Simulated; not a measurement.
# LaSi2: C interstitial

All numbers are calculated (PBE, no spin polarisation, no spin-orbit coupling; PAW set soft_2, 420 eV, k-mesh 3×3×3), not measured.

The relaxed host crystal (no gap at this level of theory):

```
CELL_PARAMETERS angstrom
-2.16564 2.16564 6.95517
2.16564 -2.16564 6.95517
2.16564 2.16564 -6.95517
ATOMIC_POSITIONS crystal
La 0.00000 0.00000 0.00000
La 0.75000 0.25000 0.50000
Si 0.41515 0.41515 0.00000
Si 0.16515 0.66515 0.50000
Si 0.33485 0.83485 0.50000
Si 0.58485 0.58485 0.00000
```

Supercell of 30 atoms, rows of the matrix [[2,-1,1],[1,2,3],[-2,-1,-2]] times the cell vectors; C interstitial at (0.219, 0.219, 0.000) in fractions of the cell above. Atoms are relaxed at the host's cell, from a start shaken by 0.05 Å near the defect.

Nearest atoms to the added C: relaxed Si 1.87 Å, Si 1.87 Å, La 2.50 Å, La 2.50 Å, La 2.58 Å.

| charge | gap of the cell on the mesh (eV) |
| --- | --- |
| 0 | 0.00 |

Formation energy of the neutral defect: 2.09 eV, taking atoms from and to the elements' standard states (no corrections for gases), so it belongs to those chemical potentials alone.

Caveats: small supercell, so energies and levels can be off by tenths of an eV; one random start near the defect, so other minima are possible.

Wall times, where recorded: PBE single point (30 atoms), 5.4 s; PBE cell relaxation (6 atoms), 31 s; PBE relaxation (31 atoms), 4 min. They ran on 8 threads of Arm Neoverse V1. Each time covers all that its run computed. The machines were shared, and the program was a development build.
